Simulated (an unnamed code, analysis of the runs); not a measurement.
# Twisting the rings, from 4,4'-bipyridine, rings twisted by 0 degrees, between Au (111) faces with adatoms

Wanted: G at twists from flat to perpendicular.

Main program and level: unnamed code; DFT PBE, plane waves, PAW; transmission of a junction between electrodes.

Report form: the programs' logs are mostly left out.

## (1) The structure

The cell holds 94 atoms: 74 Au, 2 N, 10 C and 8 H. Its edges and angles: a = 8.825 Å, b = 8.825 Å, c = 32.818 Å, α = 90.0°, β = 90.0°, γ = 60.0°. Electrodes: Au (111) 3x3 face with an adatom; the apex atoms were set 11.538 Å apart; the free molecule is c1cc(-c2ccncc2)ccn1. Regions: lower lead, 37 atoms (37 Au); bridge, 20 atoms (2 N, 10 C and 8 H); upper lead, 37 atoms (37 Au). The structure is stacked along c, and the current runs across the ab planes.

## (2) Transmission between the leads, twist 0 degree

The cell is now read as a scatterer between two semi-infinite leads, named by two sites one period apart. The scattering states in its self-consistent potential are matched to the leads' states at each energy. A mesh across the current samples the surface zone of the faces.

input.yaml reads:

```yaml
crystal:
  lattice:
    - [8.8246926292, 0.0, 0.0]
    - [4.4123463146, 7.6424079975, 0.0]
    - [0.0, 0.0, 32.8176030934]
  atoms:
    - { symbol: Au, position: [0.722222222, 0.722222222, 0.0] }
    - { symbol: Au, position: [0.722222222, 0.055555556, 0.0] }
    - { symbol: Au, position: [0.722222222, 0.388888889, 0.0] }
    - { symbol: Au, position: [0.055555556, 0.722222222, 0.0] }
    - { symbol: Au, position: [0.055555556, 0.055555556, 0.0] }
    - { symbol: Au, position: [0.055555556, 0.388888889, 0.0] }
    - { symbol: Au, position: [0.388888889, 0.722222222, 0.0] }
    - { symbol: Au, position: [0.388888889, 0.055555556, 0.0] }
    - { symbol: Au, position: [0.388888889, 0.388888889, 0.0] }
    - { symbol: Au, position: [0.833333333, 0.833333333, 0.073185635] }
    - { symbol: Au, position: [0.833333333, 0.166666667, 0.073185635] }
    - { symbol: Au, position: [0.833333333, 0.5, 0.073185635] }
    - { symbol: Au, position: [0.166666667, 0.833333333, 0.073185635] }
    - { symbol: Au, position: [0.166666667, 0.166666667, 0.073185635] }
    - { symbol: Au, position: [0.166666667, 0.5, 0.073185635] }
    - { symbol: Au, position: [0.5, 0.833333333, 0.073185635] }
    - { symbol: Au, position: [0.5, 0.166666667, 0.073185635] }
    - { symbol: Au, position: [0.5, 0.5, 0.073185635] }
    - { symbol: Au, position: [0.944444444, 0.944444444, 0.14637127] }
    - { symbol: Au, position: [0.944444444, 0.277777778, 0.14637127] }
    - { symbol: Au, position: [0.944444444, 0.611111111, 0.14637127] }
    - { symbol: Au, position: [0.277777778, 0.944444444, 0.14637127] }
    - { symbol: Au, position: [0.277777778, 0.277777778, 0.14637127] }
    - { symbol: Au, position: [0.277777778, 0.611111111, 0.14637127] }
    - { symbol: Au, position: [0.611111111, 0.944444444, 0.14637127] }
    - { symbol: Au, position: [0.611111111, 0.277777778, 0.14637127] }
    - { symbol: Au, position: [0.611111111, 0.611111111, 0.14637127] }
    - { symbol: Au, position: [0.055555556, 0.055555556, 0.219556905] }
    - { symbol: Au, position: [0.055555556, 0.388888889, 0.219556905] }
    - { symbol: Au, position: [0.055555556, 0.722222222, 0.219556905] }
[... 7 lines left out ...]
    - { symbol: "N", position: [0.500000033, 0.499998024, 0.355110763] }
    - { symbol: C, position: [0.350069995, 0.568627736, 0.376711692] }
    - { symbol: C, position: [0.343455233, 0.571436684, 0.418929553] }
    - { symbol: C, position: [0.50000007, 0.499996059, 0.441003037] }
    - { symbol: C, position: [0.656544871, 0.42855613, 0.418929553] }
    - { symbol: C, position: [0.649929957, 0.431367111, 0.376711691] }
    - { symbol: C, position: [0.500000005, 0.499996208, 0.48581133] }
    - { symbol: C, position: [0.656556756, 0.428342213, 0.507884801] }
    - { symbol: C, position: [0.649917547, 0.431590668, 0.550102661] }
    - { symbol: "N", position: [0.500000012, 0.499998086, 0.571703602] }
    - { symbol: C, position: [0.350082525, 0.56840426, 0.550102691] }
    - { symbol: C, position: [0.343443249, 0.57165087, 0.507884829] }
    - { symbol: H, position: [0.23105406, 0.623538766, 0.358655293] }
    - { symbol: H, position: [0.217577967, 0.630255521, 0.434198221] }
    - { symbol: H, position: [0.78242215, 0.369736877, 0.434198179] }
    - { symbol: H, position: [0.768945915, 0.376457293, 0.358655264] }
    - { symbol: H, position: [0.782286563, 0.372170632, 0.492616169] }
    - { symbol: H, position: [0.768874275, 0.377742698, 0.568159055] }
    - { symbol: H, position: [0.231125812, 0.62225319, 0.568159161] }
    - { symbol: H, position: [0.21771343, 0.627821795, 0.492616223] }
[... 29 lines left out ...]
    - { symbol: Au, position: [0.611111111, 0.944444444, 0.926814365] }
    - { symbol: Au, position: [0.611111111, 0.277777778, 0.926814365] }
    - { symbol: Au, position: [0.944444444, 0.611111111, 0.926814365] }
    - { symbol: Au, position: [0.944444444, 0.944444444, 0.926814365] }
    - { symbol: Au, position: [0.944444444, 0.277777778, 0.926814365] }
    - { symbol: Au, position: [0.277777778, 0.611111111, 0.926814365] }
    - { symbol: Au, position: [0.277777778, 0.944444444, 0.926814365] }
    - { symbol: Au, position: [0.277777778, 0.277777778, 0.926814365] }
kpoints:
  mp_grid: { grid: [4, 4, 1] }
scf:
  occupations: { method: fermi_dirac, width: 0.1 }
hamiltonian:
  xc: pbe
output:
  transmission: { leads: [[85, 0]], e_range: [-0.7, 0.7], de: 0.035, kmesh: [4, 4] }
  dos: { projected: true, e_range: [-5, 4] }
  write_potential: true
  write_density: true
  volumetric_format: npy
```

Launch:

```bash
> dft run input.yaml --threads 16 --pin off --max-ram 61440MiB --backend cuda --events-out ev --progress --plain --runs-dir out
```

It took 2.9 min on 1 × NVIDIA GB200 with 16 threads of Arm Neoverse V2, shared host; peak memory 18 GiB; 21 min of CPU time.

Numbers from this step:

```yaml
energy_at_zero_smearing: -976447.3688 eV
transmission_at_the_energy_nearest_the_fermi_level_one_spin: 0.01238
step_of_the_lead_s_hamiltonian: 22.6 meV
conductance_of_the_junction: 0.01618 G₀
conductance_of_the_bulk_lead_a_3x3_cell_mean_over_the_mesh: 7.683 G₀
channels_of_the_bulk_lead_one_spin_mean_over_the_mesh: 7.688
```

Transmission, one spin against energy, zero at the Fermi level:

energy (eV), log10 transmission, one spin and a bar from the least value:
```
   -0.700       -3.1 
   -0.630       -3.0 #
   -0.560       -2.9 #
   -0.490       -2.8 ###
   -0.420       -2.8 ###
   -0.350       -2.8 ###
   -0.315       -2.7 ####
   -0.245       -2.6 #####
   -0.175       -2.4 ######
   -0.105       -2.3 ########
   -0.035       -2.0 ##########
    0.000       -1.9 ############
    0.035       -1.7 #############
    0.105       -1.3 ##################
    0.175       -0.3 ###########################
    0.210       -0.1 ##############################
    0.245       -0.6 #########################
    0.315       -1.4 #################
    0.350       -1.6 ###############
    0.420       -1.9 ############
    0.490       -2.1 ##########
    0.560       -2.3 ########
    0.630       -2.4 #######
    0.700       -2.5 ######
```

Open channels of the lead, one spin against energy, zero at the Fermi level:

energy (eV), open channels of the lead, one spin and a bar from the least value:
```
   -0.700       5.69 
   -0.665       5.81 ##
   -0.630       5.81 ##
   -0.595       5.81 ##
   -0.560       5.81 ##
   -0.525       5.81 ##
   -0.490       5.81 ##
   -0.420       6.56 #############
   -0.385       6.56 #############
   -0.350       6.56 #############
   -0.315       7.31 ########################
   -0.280       7.69 ##############################
   -0.245       7.69 ##############################
   -0.210       7.69 ##############################
   -0.175       7.69 ##############################
   -0.140       7.69 ##############################
   -0.105       7.69 ##############################
   -0.070       7.69 ##############################
   -0.035       7.69 ##############################
    0.000       7.69 ##############################
    0.035       7.69 ##############################
    0.070       7.69 ##############################
    0.105       7.69 ##############################
    0.140       7.69 ##############################
    0.175       7.69 ##############################
    0.210       7.31 ########################
    0.245       7.31 ########################
    0.280       7.31 ########################
    0.315       7.31 ########################
    0.350       7.31 ########################
    0.385       7.31 ########################
    0.420       7.31 ########################
    0.490       7.31 ########################
    0.525       7.31 ########################
    0.560       7.31 ########################
    0.595       7.31 ########################
    0.630       7.31 ########################
    0.665       7.31 ########################
    0.700       7.31 ########################
```

The planar mean of the electrostatic potential energy, less the Fermi level oscillates, so the rows of the table below give means over windows of 2.33 Å about each position, cut where the curve ends. Its maxima inside the range that stand out by 2 % of the span (Å: eV): 1.3: 0.671, 3.5: 0.726, 6.1: 0.711, 8.6: 3.17, 10.6: 3.84, 13.0: 2.32, 15.2: 2.48, 17.5: 2.19, 19.7: 3.82, 21.7: 3.19, 24.4: 0.935, 26.8: 0.925, 29.2: 0.886, 31.7: 0.896. Its minima: 2.3: -16.1, 4.8: -16.2, 7.1: -16.0, 9.6: 2.46, 12.4: 0.540, 14.0: 0.135, 16.5: 0.159, 18.2: 0.503, 21.0: 2.44, 23.3: -15.7, 25.5: -16.1, 28.1: -15.8, 30.3: -16.1.

Table of planar mean of the electrostatic potential energy, less the Fermi level by z; means over each step:

z (Å), planar mean of the electrostatic potential energy, less the Fermi level (eV) and a bar from the least value:
```
     1.17       -7.6 
     3.50       -7.6 
     5.83       -7.6 
     8.16       -4.0 ##########
    10.48        3.0 ##############################
    12.82        1.1 #########################
    15.14        1.3 #########################
    17.48        1.0 ########################
    19.80        2.9 ##############################
    22.13       -3.1 #############
    24.46       -7.5 
    26.80       -7.6 
    29.12       -7.6 
    31.45       -7.6
```

By hand: the program gives 1.8586 × 10^12 S/m² over the cell's cross-section of 67.44 Å² = 6.744 × 10^-19 m², so one cell conducts 1.253 × 10^-6 S. Divided by G0 = 2e²/h = 7.748 × 10^-5 S this is 0.0162 G0, a resistance of 798 kΩ.

The conductance is 0.0162 G₀; the transmission at the nearest energy alone would give 0.0124 G₀, so T(E) varies within the thermal window. The value hangs on where a semilocal functional puts the molecule's levels, which is known only roughly. The lead's Hamiltonian steps by 22.6 meV, which the program lets pass, though it counts in the error estimate. The largest term of the program's error estimate is 64 %, from the steps of its leads' Hamiltonians or their offsets.

## (3) Conductance and thermopower from T(E)

This step: Landauer integrals over the computed T(E), interpolated linearly between its energies (analysis of the runs above).

Conductance and thermopower are moments of T(E) over the thermal window; sliding the window along E stands for a gate that leaves T(E) rigid.

This step gave:

| Item | Value |
| --- | --- |
| conductance at 300 K, interpolated from T(E) | 0.01669 G₀ |
| thermopower at 300 K | -128.0 μV/K |
| Lorenz number over L0 | 1.851 |

T(E) held rigid; rough near sharp steps of T(E). The conductance at 300 K by shift of the leads' level:

| shift of the leads' level (eV) | conductance at 300 K (G₀) |
| --- | --- |
| -0.350 | 0.00183 |
| -0.300 | 0.00214 |
| -0.250 | 0.00261 |
| -0.200 | 0.00330 |
| -0.150 | 0.00436 |
| -0.100 | 0.00610 |
| -0.050 | 0.00935 |
| 0.000 | 0.0167 |
| 0.050 | 0.0374 |
| 0.100 | 0.104 |
| 0.150 | 0.277 |
| 0.200 | 0.443 |
| 0.250 | 0.313 |
| 0.300 | 0.123 |
| 0.350 | 0.0449 |

T(E) held rigid; rough near sharp steps of T(E). Table of thermopower at 300 K by shift of the leads' level:

| shift of the leads' level (eV) | thermopower at 300 K (μV/K) |
| --- | --- |
| -0.350 | -18.4 |
| -0.300 | -26.8 |
| -0.250 | -32.8 |
| -0.200 | -38.9 |
| -0.150 | -47.4 |
| -0.100 | -62.2 |
| -0.050 | -88.0 |
| 0.000 | -128 |
| 0.050 | -165 |
| 0.100 | -159 |
| 0.150 | -96.2 |
| 0.200 | -7.76 |
| 0.250 | 83.4 |
| 0.300 | 150 |
| 0.350 | 161 |

The two levels move by half the bias each and T(E) is held rigid. The current from the zero-bias T(E) by bias:

| bias (V) | current from the zero-bias T(E) (μA) |
| --- | --- |
| 0.000 | 0 |
| 0.100 | 0.146 |
| 0.200 | 0.424 |
| 0.300 | 1.14 |
| 0.400 | 2.61 |
| 0.500 | 4.18 |
| 0.600 | 5.00 |
| 0.700 | 5.30 |
| 0.800 | 5.43 |

By hand, Mott's formula: S = −(π²k²T/3e) d ln T/dE, and π²k²T/3e = 7.33 μV/K × eV at 300 K. The computed T is 0.00680 at -0.070 eV and 0.0296 at +0.070 eV, so d ln T/dE ≈ 10.5 per eV and S ≈ -77.0 μV/K, against -128 from the integrals. The two differ since ln T is not straight over the thermal window.

The thermopower is -128 μV/K. The Lorenz ratio is 1.85, where the Wiedemann-Franz law gives 1. These values rest on a semilocal level alignment and on the mesh across the current. Moving the level by up to 0.1 eV either way gives -165 to -62 μV/K.

## (4) Transmission, twist 20 degree

This step: DFT PBE, plane waves, PAW; transmission of a junction between electrodes (unnamed code).

One ring is turned to 20°, with its anchor, and the junction is built anew at the same bond lengths.

Edit input.yaml of step 2 so:

```diff
@@ -37,22 +37,22 @@
 [... 7 lines left out ...]
-    - { symbol: "N", position: [0.500000033, 0.499998024, 0.355110763] }
-    - { symbol: C, position: [0.350069995, 0.568627736, 0.376711692] }
-    - { symbol: C, position: [0.343455233, 0.571436684, 0.418929553] }
-    - { symbol: C, position: [0.50000007, 0.499996059, 0.441003037] }
-    - { symbol: C, position: [0.656544871, 0.42855613, 0.418929553] }
-    - { symbol: C, position: [0.649929957, 0.431367111, 0.376711691] }
-    - { symbol: C, position: [0.500000005, 0.499996208, 0.48581133] }
-    - { symbol: C, position: [0.656556756, 0.428342213, 0.507884801] }
-    - { symbol: C, position: [0.649917547, 0.431590668, 0.550102661] }
-    - { symbol: "N", position: [0.500000012, 0.499998086, 0.571703602] }
-    - { symbol: C, position: [0.350082525, 0.56840426, 0.550102691] }
-    - { symbol: C, position: [0.343443249, 0.57165087, 0.507884829] }
-    - { symbol: H, position: [0.23105406, 0.623538766, 0.358655293] }
-    - { symbol: H, position: [0.217577967, 0.630255521, 0.434198221] }
-    - { symbol: H, position: [0.78242215, 0.369736877, 0.434198179] }
-    - { symbol: H, position: [0.768945915, 0.376457293, 0.358655264] }
-    - { symbol: H, position: [0.782286563, 0.372170632, 0.492616169] }
-    - { symbol: H, position: [0.768874275, 0.377742698, 0.568159055] }
-    - { symbol: H, position: [0.231125812, 0.62225319, 0.568159161] }
-    - { symbol: H, position: [0.21771343, 0.627821795, 0.492616223] }
+    - { symbol: "N", position: [0.500000293, 0.499997921, 0.355110763] }
+    - { symbol: C, position: [0.350070338, 0.5686276, 0.376711723] }
+    - { symbol: C, position: [0.343455738, 0.571436483, 0.418929586] }
+    - { symbol: C, position: [0.50000066, 0.499995825, 0.441003037] }
+    - { symbol: C, position: [0.656545376, 0.42855593, 0.41892952] }
+    - { symbol: C, position: [0.649930299, 0.431366975, 0.376711659] }
+    - { symbol: C, position: [0.500000767, 0.499995906, 0.48581133] }
+    - { symbol: C, position: [0.644499924, 0.480343048, 0.50788476] }
+    - { symbol: C, position: [0.638289409, 0.481414967, 0.550102621] }
+    - { symbol: "N", position: [0.500000441, 0.499997923, 0.571703602] }
+    - { symbol: C, position: [0.361711794, 0.518579545, 0.55010273] }
+    - { symbol: C, position: [0.355501555, 0.519649458, 0.50788487] }
+    - { symbol: H, position: [0.231054333, 0.623538658, 0.358655349] }
+    - { symbol: H, position: [0.21757853, 0.630255297, 0.434198281] }
+    - { symbol: H, position: [0.782422714, 0.369736654, 0.434198119] }
+    - { symbol: H, position: [0.768946188, 0.376457184, 0.358655207] }
+    - { symbol: H, position: [0.760003823, 0.466121684, 0.492616095] }
+    - { symbol: H, position: [0.74784864, 0.467160971, 0.568158984] }
+    - { symbol: H, position: [0.252152369, 0.532834589, 0.568159232] }
+    - { symbol: H, position: [0.239997759, 0.533870115, 0.492616298] }
 [... 29 lines left out ...]
```

It took 2.9 min on 1 × NVIDIA GB200 with 16 threads; peak memory 18 GiB.

The conductance is 0.0143 G₀; the transmission at the nearest energy alone would give 0.0112 G₀, so T(E) varies within the thermal window. The conductance is 0.88 times that of the last run that gave one. The lead's Hamiltonian steps by 22.6 meV, which the program lets pass, though it counts in the error estimate. The largest term of the program's error estimate is 213 %, from the steps of its leads' Hamiltonians or their offsets.

## (5) Landauer integrals

This step: Landauer integrals over the computed T(E), interpolated linearly between its energies (analysis of the runs above).

The thermopower is -123 μV/K. The Lorenz ratio is 1.86, where the Wiedemann-Franz law gives 1. These values rest on a semilocal level alignment and on the mesh across the current. Moving the level by up to 0.1 eV either way gives -167 to -61 μV/K.

(Continued in part 2 of 3.)

[Logs are printed without paths, hosts, clocks, repeated set-up lines and the standing remarks that a program may print on its own settings, such as how far it seeks lower states.]

[Hosts, paths, dates, database ids (printed as entryN), source tags and the programs' standing remarks are cut or masked in the printed files.]
